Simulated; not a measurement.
## Ligand exchange: C3H7I + BH(CH3)(NH2) → C3H9N + BH(CH3)I

Species: C3H7I (1-iodopropane) `CCCI`, singlet; BH(CH3)(NH2), singlet; C3H9N (propylamine) `CCCN`, singlet; BH(CH3)I, singlet. The partners trade I for NH2: C–I and B–NH2 bonds give way to C–NH2 and B–I.

Shapes, held fixed at every level: PBE0-D4/def2-TZVP. Flexible molecules stand in one conformer, not always the lowest. Programs: an electronic-structure code. Electronic energies: no zero-point or thermal term.

Task: Estimate ΔE of this reaction.

Result: The highest level, CCSD(T)/def2-TZVPP, gives ΔE = +97.8 kJ/mol; the levels span +90.6 to +103.2. The column of differences is taken from that level and isn't an error. No measured value is set beside it here. For atoms past krypton def2 sets carry core potentials with scalar relativity. Correlated rows may include outer-core shells of I, which these sets cover unevenly. Core time is wall time times threads, on shared x86 and Arm servers, and rough.

```
               level                    kind  ΔE (kJ/mol)  less CCSD(T)/def2-TZVPP core time (sum over the molecules)
       HF/def2-TZVPP            Hartree–Fock        +90.6                     -7.2                                  –
   PBE-D4/def2-TZVPP                     GGA        +97.7                     -0.1                               23 s
r2SCAN-D4/def2-TZVPP                meta-GGA        +97.8                      0.0                               39 s
 B3LYP-D4/def2-TZVPP           global hybrid       +103.2                     +5.4                               37 s
  PBE0-D4/def2-TZVPP           global hybrid        +95.6                     -2.2                               27 s
  wB97M-V/def2-TZVPP  range-separated hybrid       +100.5                     +2.7                               86 s
      MP2/def2-TZVPP     perturbation theory       +100.3                     +2.5                                  –
  CCSD(T)/def2-TZVPP   coupled cluster or CI        +97.8                      0.0                             15 min
```

The exchange is strongly uphill at every level, so iodine is better placed on carbon and the amino group on boron. The main reason is π bonding. In the aminoborane the nitrogen lone pair donates into the empty boron p orbital, giving the B–N link partial double-bond character. That donation is lost in propylamine, whose saturated carbon has no comparable acceptor orbital. Iodine is a poor substitute on boron, because its diffuse 5p lone pairs overlap weakly with the compact boron 2p orbital. The polar B–N σ bond adds to the preference.

Hartree–Fock already recovers most of the reaction energy, which suggests that correlation largely cancels between the two sides. The near-coincidence of PBE and r2SCAN with CCSD(T) probably owes something to similar cancellation and doesn't rank the functionals in general. The energy refers to separated products; in a real mixture, propylamine would be expected to bind to the Lewis-acidic iodoborane, so the value doesn't by itself predict the final composition.

Cost: 28 timed runs behind this (inputs of 7 to 13 atoms) took 1.5 s to 3 min of wall time each (median 4 s), on 1 to 4 threads of various Arm Neoverse and Intel Xeon processors (where recorded). For example: PBE0-D4/def2-TZVPP single point (4 runs, 7 to 13 atoms), 1.7 to 2.6 s each on 2 to 4 threads; PBE-D4/def2-TZVPP single point (4 runs, 7 to 13 atoms), 1.5 to 2.3 s each on 2 to 4 threads; B3LYP-D4/def2-TZVPP single point (4 runs, 7 to 13 atoms), 2.1 to 4 s each on 2 to 4 threads; wB97M-V/def2-TZVPP single point (4 runs, 7 to 13 atoms), 5.5 to 10 s each on 2 to 4 threads; PBE0-D4/def2-TZVP vibrational analysis (2 runs, 7 to 9 atoms), 51 to 65 s each on 2 threads; CCSD(T)/def2-TZVPP single point (4 runs, 7 to 13 atoms), 25 s to 3 min each on 2 to 4 threads. Launch command of the longest: `dft run in.yaml --threads 4 --pin off --events-out ev --progress --plain --max-ram 10444MiB`. Each time covers all that its run computed. Some hosts were shared, and the program was a development build.
